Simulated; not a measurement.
# Photoemission of a BP sheet with a substitutional Fe in every 6 sites, part 3 of 5

Aim: core-level components, unfolded bands and work function of a BP sheet with a substitutional Fe in every 6 sites.

DFT, PBEsol, plane-wave PAW, default files, scalar-relativistic.

So far, work function, upper face (eV): step 3 (relaxing the atoms) 4.05. Also gap on the path (eV): step 2 (the plain sheet) 0.868.

## Step 4: Bands, DOS and potential (continued)

Peaks of A(k,E) at the labelled points: for each region the eleven nearest the zero at most, each over 6 % of that point's highest, less those above the energy where the solved bands run out; weight and spread sum the levels within three half widths or 0.3 eV, so near peaks share levels. Peaks of the spectral function:

| point | weight on | E (eV) | A (1/eV) | weight near the peak | rms spread of levels (eV) |
| --- | --- | --- | --- | --- | --- |
| K | total | -7.42 | 2.903 | 1.964 | 0.059 |
| K | total | -4.9 | 2.829 | 1.753 | 0.028 |
| K | total | -4.24 | 0.799 | 0.32 | 0.027 |
| K | total | -3.14 | 0.915 | 0.504 | 0.057 |
| K | total | -2.4 | 1.037 | 0.898 | 0.282 |
| K | total | -1.5 | 1.948 | 1.425 | 0.156 |
| K | total | -0.58 | 1.579 | 1.739 | 0.256 |
| K | total | -0.08 | 1.898 | 2.069 | 0.292 |
| K | total | 1.82 | 2.837 | 2.187 | 0.214 |
| K | total | 2.42 | 1.877 | 2.084 | 0.307 |
| K | total | 4.3 | 0.479 | 0.313 | 0.126 |
| Γ | total | -4.88 | 0.996 | 0.494 | 0.028 |
| Γ | total | -4.2 | 2.289 | 1.359 | 0.027 |
| Γ | total | -3.14 | 1.743 | 0.993 | 0.057 |
| Γ | total | -2.4 | 2.104 | 2.204 | 0.282 |
| Γ | total | -1.82 | 2.545 | 3.19 | 0.367 |
| Γ | total | -1.52 | 2.257 | 2.15 | 0.171 |
| Γ | total | -0.6 | 1.063 | 0.521 | 0.005 |
| Γ | total | 0.16 | 0.724 | 0.341 | 0.003 |
| Γ | total | 2.46 | 4.345 | 3.504 | 0.142 |
| Γ | total | 4.36 | 2.936 | 3.374 | 0.193 |
| M | total | -6.9 | 1.57 | 0.932 | 0.039 |
| M | total | -4.62 | 0.604 | 0.306 | 0.002 |
| M | total | -3.7 | 1.251 | 0.686 | 0.008 |
| M | total | -2.76 | 1.415 | 1.369 | 0.252 |
| M | total | -1.84 | 2.236 | 1.757 | 0.179 |
| M | total | -0.96 | 1.733 | 1.195 | 0.119 |
| M | total | 0.02 | 1.531 | 1.278 | 0.259 |
| M | total | 0.82 | 1.899 | 1.716 | 0.248 |
| M | total | 1.7 | 1.124 | 1.037 | 0.288 |
| M | total | 1.94 | 1.11 | 1.397 | 0.354 |
| M | total | 2.52 | 2.239 | 1.661 | 0.225 |

The DOS has structure finer than the step of the table below, so its rows give means over 0.5 eV, whole bins alone (the curve runs from -14.8 to 4.42 eV). Peaks (eV: height): total -2.38: 7.69, -1.88: 8.06, 0.03: 5.24, 1.62: 5.37; B 2p -2.38: 2.53, -1.88: 2.62, 1.62: 2.13, 2.52: 1.46; Fe 3d -2.38: 3.66, -1.77: 4.05, -1.18: 2.93, 0.03: 3.64; P 3p -7.78: 1.33, -3.17: 1.34, -2.77: 1.32, 0.03: 1.31; B 2s -12.28: 0.691, -7.78: 1.21, -6.78: 0.655, 1.62: 0.768.

* holds the states left over by the projection beside any projected weight of its own. DOS against E, zero at the Fermi level; means over each step; 7 of 8 lines; values in states/eV/cell:

| E (eV) | total | B 2p | Fe 3d | P 3p | B 2s | P 3s | Fe 4s |
| --- | --- | --- | --- | --- | --- | --- | --- |
| -14.0 | 0 | 0 | 0 | 0 | 0 | 0 | 0 |
| -13.5 | 6.0e-4 | 4.4e-5 | 0 | 2.0e-6 | 2.1e-4 | 3.0e-4 | 3.7e-5 |
| -13.0 | 0.644 | 0.0645 | 0.00189 | 0.00686 | 0.216 | 0.316 | 0.0331 |
| -12.5 | 2.23 | 0.388 | 0.00627 | 0.0636 | 0.633 | 1.07 | 0.0505 |
| -12.0 | 1.26 | 0.289 | 0.00414 | 0.0526 | 0.299 | 0.599 | 0.00496 |
| -11.5 | 1.71 | 0.453 | 0.0109 | 0.103 | 0.300 | 0.816 | 0.00928 |
| -11.0 | 1.23 | 0.366 | 0.00786 | 0.0678 | 0.163 | 0.608 | 0.00252 |
| -10.5 | 0.744 | 0.257 | 0.00338 | 0.0265 | 0.0532 | 0.398 | 1.7e-4 |
| -10.0 | 0.178 | 0.0679 | 3.1e-4 | 0.00236 | 0.00426 | 0.102 | 1.7e-6 |
| -9.5 | 7.3e-5 | 2.9e-5 | 0 | 0 | 0 | 4.3e-5 | 0 |
| -9.0 | 2.6e-5 | 0 | 0 | 1.1e-5 | 1.1e-5 | 0 | 2.2e-6 |
| -8.5 | 0.255 | 0.00989 | 0.00269 | 0.114 | 0.105 | 6.1e-4 | 0.0199 |
| -8.0 | 2.21 | 0.0838 | 0.0332 | 1.01 | 0.926 | 0.0122 | 0.119 |
| -7.5 | 1.72 | 0.0870 | 0.0457 | 0.805 | 0.720 | 0.0109 | 0.0334 |
| -7.0 | 1.62 | 0.303 | 0.0346 | 0.664 | 0.475 | 0.0917 | 0.0366 |
| -6.5 | 1.50 | 0.330 | 0.0353 | 0.599 | 0.389 | 0.0997 | 0.0341 |
| -6.0 | 0.606 | 0.135 | 0.0241 | 0.244 | 0.150 | 0.0405 | 0.00495 |
| -5.5 | 1.33 | 0.453 | 0.0941 | 0.447 | 0.210 | 0.0530 | 0.0600 |
| -5.0 | 2.69 | 0.918 | 0.224 | 0.924 | 0.416 | 0.0896 | 0.0842 |
| -4.5 | 1.22 | 0.477 | 0.118 | 0.462 | 0.124 | 0.0197 | 0.00516 |
| -4.0 | 1.87 | 0.801 | 0.183 | 0.741 | 0.0581 | 0.0293 | 0.0333 |
| -3.5 | 2.98 | 1.30 | 0.283 | 1.24 | 0.0437 | 0.0263 | 0.0554 |
| -3.0 | 4.22 | 1.77 | 0.770 | 1.24 | 0.181 | 0.0348 | 0.176 |
| -2.5 | 6.12 | 2.16 | 2.46 | 1.04 | 0.216 | 0.0413 | 0.144 |
| -2.0 | 6.14 | 2.04 | 2.95 | 0.849 | 0.136 | 0.0258 | 0.0984 |
| -1.5 | 3.85 | 0.810 | 2.34 | 0.555 | 0.0339 | 0.0116 | 0.0806 |
| -1.0 | 4.15 | 0.901 | 2.35 | 0.801 | 0.0174 | 0.0247 | 0.0182 |
| -0.5 | 1.68 | 0.347 | 0.805 | 0.497 | 0.00421 | 0.00837 | 0.00408 |
| 0.0 | 3.72 | 0.164 | 2.53 | 0.884 | 0.0133 | 0.0381 | 0.0370 |
| 0.5 | 1.36 | 0.731 | 0.351 | 0.0732 | 0.0456 | 0.0143 | 0.0734 |
| 1.0 | 3.24 | 1.41 | 0.923 | 0.200 | 0.240 | 0.0643 | 0.186 |
| 1.5 | 5.04 | 2.01 | 1.29 | 0.364 | 0.667 | 0.151 | 0.132 |
| 2.0 | 2.54 | 1.06 | 0.669 | 0.160 | 0.330 | 0.0709 | 0.0170 |
| 2.5 | 2.40 | 1.22 | 0.271 | 0.362 | 0.145 | 0.00379 | 0.104 |
| 3.0 | 1.89 | 0.768 | 0.112 | 0.319 | 0.0955 | 0.00307 | 0.204 |
| 3.5 | 1.41 | 0.480 | 0.0605 | 0.208 | 0.0736 | 0.00529 | 0.179 |
| 4.0 | 1.49 | 0.409 | 0.0474 | 0.194 | 0.0767 | 0.0164 | 0.163 |

This run's widths, added to any smearing of the DOS itself: Gaussian 0.45 eV, Lorentzian 0.1 eV plus 0.08 an eV of depth. The intensity by binding energy, zero at the Fermi level; values in % of the maximum within 13 eV:

| binding energy (eV) | 21.2 eV | 100 eV | 1486.7 eV | 8047.8 eV |
| --- | --- | --- | --- | --- |
| -1 | 1.66 | 1.66 | 1.92 | 1.28 |
| 0 | 24.5 | 39.1 | 40.6 | 16.5 |
| 1 | 62.9 | 75.5 | 75.5 | 27.8 |
| 2 | 99.9 | 96.6 | 97.5 | 44.2 |
| 3 | 67.3 | 37.4 | 48.7 | 40.3 |
| 4 | 32.1 | 12.3 | 20.6 | 19.5 |
| 5 | 29.9 | 11.0 | 22.7 | 29.3 |
| 6 | 13.9 | 5.00 | 13.3 | 19.8 |
| 7 | 17.1 | 6.09 | 18.5 | 27.6 |
| 8 | 14.1 | 5.77 | 17.6 | 25.3 |
| 9 | 3.49 | 1.54 | 6.56 | 13.7 |
| 10 | 3.81 | 1.57 | 12.8 | 34.8 |
| 11 | 5.22 | 3.17 | 29.8 | 83.1 |
| 12 | - | 3.79 | 35.3 | 98.3 |
| 13 | - | 2.43 | 22.3 | 62.4 |
| 14 | - | 0.703 | 5.89 | 16.2 |

Maxima picked by a test of local sharpness, so broad peaks and shoulders can be missing; peaks within 0.45 eV of a curve's cut are left out. Valence peaks, by row:

| photon energy (eV) | binding energy (eV) | height (% of the maximum within 13 eV) | main shell | its share (%) |
| --- | --- | --- | --- | --- |
| 21.2 | 10.7 | 5.728 | B 2p | 73.51 |
| 21.2 | 6.8 | 17.74 | B 2p | 41.57 |
| 21.2 | 5.05 | 30.16 | B 2p | 60.82 |
| 21.2 | 2 | 100 | B 2p | 48.15 |
| 100 | 7.65 | 6.567 | B 2s | 36.96 |
| 100 | 5 | 11.01 | Fe 3d | 57.5 |
| 100 | 1.85 | 100 | Fe 3d | 94.89 |
| 100 | 0.15 | 46.55 | Fe 3d | 94.81 |
| 1487 | 12.2 | 35.87 | P 3s | 87.35 |
| 1487 | 7.7 | 19.36 | P 3p | 41.33 |
| 1487 | 6.85 | 18.81 | P 3p | 37.57 |
| 1487 | 5.1 | 23.06 | P 3p | 35.95 |
| 1487 | 1.85 | 100 | Fe 3d | 84.69 |
| 1487 | 0.15 | 48.6 | Fe 3d | 81.06 |
| 8048 | 12.2 | 100 | P 3s | 93.62 |
| 8048 | 7.8 | 26.59 | B 2s | 27.39 |
| 8048 | 6.8 | 28.88 | P 3s | 48.8 |
| 8048 | 5.15 | 31.07 | P 3s | 39.73 |
| 8048 | 2.55 | 47.07 | Fe 4s | 35.2 |
| 8048 | 0.15 | 19.72 | Fe 3d | 44.45 |

From the Fermi level. The planar mean, electrostatic potential by z:

| z (Å) | planar mean, electrostatic potential (eV) |
| --- | --- |
| 0.00 | 4.62 |
| 0.44 | 4.97 |
| 0.73 | 5.21 |
| 1.17 | 5.23 |
| 1.61 | 5.23 |
| 1.90 | 5.23 |
| 2.34 | 5.23 |
| 2.77 | 5.23 |
| 3.07 | 5.23 |
| 3.50 | 5.23 |
| 3.94 | 5.23 |
| 4.23 | 5.22 |
| 4.67 | 5.18 |
| 5.11 | 5.03 |
| 5.40 | 4.74 |
| 5.84 | 3.40 |
| 6.28 | -1.31 |
| 6.57 | -8.75 |
| 7.01 | -17.1 |
| 7.45 | -12.1 |
| 7.88 | -3.41 |
| 8.18 | -0.168 |
| 8.61 | 2.91 |
| 9.05 | 3.72 |
| 9.34 | 3.90 |
| 9.78 | 4.00 |
| 10.22 | 4.03 |
| 10.51 | 4.04 |
| 10.95 | 4.05 |
| 11.39 | 4.05 |
| 11.68 | 4.05 |
| 12.12 | 4.05 |
| 12.56 | 4.05 |
| 12.85 | 4.05 |
| 13.29 | 4.05 |
| 13.72 | 4.05 |
| 14.02 | 4.14 |
| 14.46 | 4.50 |

The intensity has structure finer than the step of the table below, so its rows give means over 1 eV, whole bins alone (the curve runs from -14.8 to 1.43 eV). Peaks (eV: height): Fe L-alpha -1.8: 99.7; B K -11.4: 15.4, -2.5: 99.7, -0.9: 48.5; B K, E along x -11.4: 23.0, -5.1: 53.1, -2.4: 109; B K, E along y -11.4: 23.0, -5.1: 53.1, -2.4: 109; B K, E along z -2.9: 99.5, -0.9: 115.

Shapes are the site's partial DOS without matrix elements, which overweights lines from ligand s bands. Intensity against emission energy less the core level's binding energy, zero at the Fermi level; means over each step; 7 of 10 lines; values in % of the unpolarised maximum:

| emission energy less the core level's binding energy (eV) | Fe L-alpha | B K | B K, E along x | B K, E along y | B K, E along z | P K-beta | P K-beta, E along x |
| --- | --- | --- | --- | --- | --- | --- | --- |
| -14 | 0.202 | 1.98 | 2.92 | 2.92 | 0.0996 | 1.96 | 2.64 |
| -13 | 0.301 | 6.85 | 10.2 | 10.2 | 0.121 | 3.74 | 5.24 |
| -12 | 0.435 | 13.6 | 20.3 | 20.3 | 0.150 | 6.39 | 9.13 |
| -11 | 0.515 | 13.9 | 20.8 | 20.8 | 0.191 | 7.46 | 10.6 |
| -10 | 0.525 | 6.73 | 9.97 | 9.96 | 0.251 | 8.06 | 11.4 |
| -9 | 0.751 | 2.92 | 4.20 | 4.20 | 0.365 | 17.7 | 25.6 |
| -8 | 1.57 | 5.11 | 7.36 | 7.35 | 0.634 | 49.1 | 72.4 |
| -7 | 2.29 | 12.1 | 17.6 | 17.6 | 1.00 | 55.6 | 81.3 |
| -6 | 3.54 | 15.1 | 21.6 | 21.6 | 1.89 | 47.2 | 67.0 |
| -5 | 7.54 | 32.9 | 46.6 | 46.6 | 5.53 | 61.3 | 82.3 |
| -4 | 12.3 | 42.9 | 45.8 | 45.8 | 37.3 | 76.1 | 73.8 |
| -3 | 41.3 | 82.2 | 76.9 | 76.8 | 92.8 | 97.4 | 59.1 |
| -2 | 91.7 | 87.7 | 92.7 | 92.9 | 77.5 | 79.1 | 43.5 |
| -1 | 72.6 | 40.0 | 18.3 | 18.4 | 83.4 | 63.4 | 22.4 |
| 0 | 33.4 | 6.64 | 3.93 | 3.94 | 11.8 | 37.5 | 9.16 |

Sums over each group's atoms; left-over states aren't shared out by site. Site centres, by row:

| group | element | shell | occupied states | centre of occupied part (eV) | centre up to the window's top (eV) |
| --- | --- | --- | --- | --- | --- |
| centre | Fe | 4s | 0.557 | -4.903 | -1.103 |
| centre | Fe | 3d | 6.997 | -1.87 | -1.058 |
| centre | B | 2s | 2.941 | -7.857 | -5.634 |
| centre | B | 2p | 7.431 | -4.189 | -1.917 |
| next shell | P | 3s | 2.278 | -10.76 | -9.804 |
| next shell | P | 3p | 6.523 | -4.231 | -3.204 |

Table of broadened DOS, unweighted empty DOS by E, zero at the Fermi level; read off at these points:

| E (eV) | broadened DOS, unweighted empty DOS (states/eV/cell) |
| --- | --- |
| -0.93 | 4.1e-5 |
| -0.82 | 3.0e-4 |
| -0.62 | 0.00874 |
| -0.53 | 0.0343 |
| -0.42 | 0.110 |
| -0.33 | 0.287 |
| -0.12 | 1.09 |
| -0.03 | 1.60 |
| 0.07 | 1.98 |
| 0.17 | 2.10 |
| 0.28 | 1.98 |
| 0.38 | 1.77 |
| 0.47 | 1.64 |
| 0.68 | 1.89 |
| 0.78 | 2.25 |
| 0.88 | 2.68 |
| 0.97 | 3.13 |
| 1.18 | 3.95 |
| 1.27 | 4.31 |
| 1.38 | 4.61 |
| 1.48 | 4.79 |
| 1.57 | 4.78 |
| 1.68 | 4.55 |
| 1.77 | 4.09 |
| 1.98 | 2.86 |
| 2.08 | 2.35 |
| 2.17 | 2.06 |
| 2.27 | 2.01 |
| 2.48 | 2.26 |
| 2.58 | 2.35 |
| 2.67 | 2.34 |
| 2.88 | 2.10 |
| 2.98 | 1.95 |
| 3.08 | 1.82 |
| 3.27 | 1.58 |
| 3.38 | 1.50 |
| 3.48 | 1.44 |
| 3.58 | 1.40 |
| 3.77 | 1.35 |
| 3.88 | 1.41 |

Recipe: projected DOS times atomic cross section and asymmetry factor (unpolarised light, 54.7° from the beam), occupied states only, Fermi edge at 20 K, a Lorentzian width of 0.1 eV growing by 0.08 eV per eV of binding energy, and a resolution of 0.45 eV. Each atom is damped by exp[−depth/(λ cos θ)], θ = 60° from the normal, λ from the universal curve. Curves are cut 10 eV under the photon energy, above any shell that the free atom's threshold puts out of reach, or at the lower edge of the window: 11.2 eV at 21.2 eV, 14.8 eV at 100 eV, 14.8 eV at 1486.7 eV and 14.8 eV at 8047.8 eV. A star in tables and legends marks shells that hold the states left over by the projection (0.9 % of the filled ones), a stand-in for orbitals that the files don't project on. Matrix elements of the solid and inelastic losses aren't modelled, nor non-dipole terms, which matter above 3 keV.

Share of each shell in the spectrum's area (%), by photon energy:

| shell | 21.2 eV | 100 eV | 1486.7 eV | 8047.8 eV |
| --- | --- | --- | --- | --- |
| Fe 4s | 0.1 | 0.2 | 3.0 | 12.0 |
| Fe 3d | 31.7 | 82.7 | 46.3 | 8.3 |
| B 2s | 7.8 | 4.1 | 6.6 | 6.2 |
| B 2p | 48.7 | 2.4 | 0.3 | 0.1 |
| P 3s | 0.3 | 2.6 | 26.9 | 64.6 |
| P 3p | 11.2 | 7.8 | 16.5 | 8.5 |

States with weight above 0.08 nearest the zero at K of the zone, within the window kept, -8.3 to 4.7 eV (levels that the program groups as degenerate share a row):

| E (eV) | weight, total | spin |
| --- | --- | --- |
| -1.50 | 0.33 | up |
| -1.49 | 0.34 | up |
| -1.49 | 0.34 | up |
| -0.60 | 0.37 | down |
| -0.60 | 0.37 | down |
| -0.16 | 0.50 | up |
| -0.03 | 0.50 | down |
| 0.17 | 0.33 | down |
| 1.76 | 0.44 | up |
| 1.76 | 0.44 | up |

States with weight above 0.08 nearest the zero at Γ of the zone, within the window kept, -8.3 to 4.7 eV (levels that the program groups as degenerate share a row):

| E (eV) | weight, total | spin |
| --- | --- | --- |
| -1.84 | 0.58 | down |
| -1.83 | 0.58 | down |
| -1.50 | 0.34 | up |
| -1.49 | 0.32 | up |
| -1.49 | 0.32 | up |
| -0.60 | 0.26 | down |
| -0.60 | 0.26 | down |
| 0.17 | 0.34 | down |
| 1.76 | 0.12 | up |
| 1.76 | 0.12 | up |

States with weight above 0.08 nearest the zero at M of the zone, within the window kept, -8.3 to 4.7 eV (levels that the program groups as degenerate share a row):

| E (eV) | weight, total | spin |
| --- | --- | --- |
| -1.17 | 0.44 | up |
| -0.97 | 0.25 | up |
| -0.91 | 0.51 | down |
| -0.02 | 0.52 | down |
| 0.06 | 0.26 | down |
| 0.54 | 0.50 | up |
| 0.81 | 0.49 | down |
| 0.88 | 0.39 | up |
| 1.26 | 0.34 | down |
| 1.68 | 0.37 | up |

The largest force component on a free atom is 0.023 eV/Å, so the atoms are at rest for these settings too. At the Fermi level the DOS is 5.16 states/eV a cell, and on the broadened curves Fe 3d holds 69 % of the total there.

Run time: 42 s on 4 threads of Intel Xeon 6975P-C (Granite Rapids), shared host (SCF, states at listed k-points, fields at the nuclei and DOS, PBEsol, spin-polarised, FeB3P2, 6 atoms, k-mesh 12×12×1, cutoff 420 eV).

(Continued in part 4 of 5.)

[Hosts, paths, dates, database ids (printed as entryN), source tags and the programs' standing remarks are cut or masked in the printed files.]

[Maps of the electrostatic potential energy from the program leave out the sawtooth potential of an applied field or a dipole correction, so their vacuum need not be flat; work functions include it.]
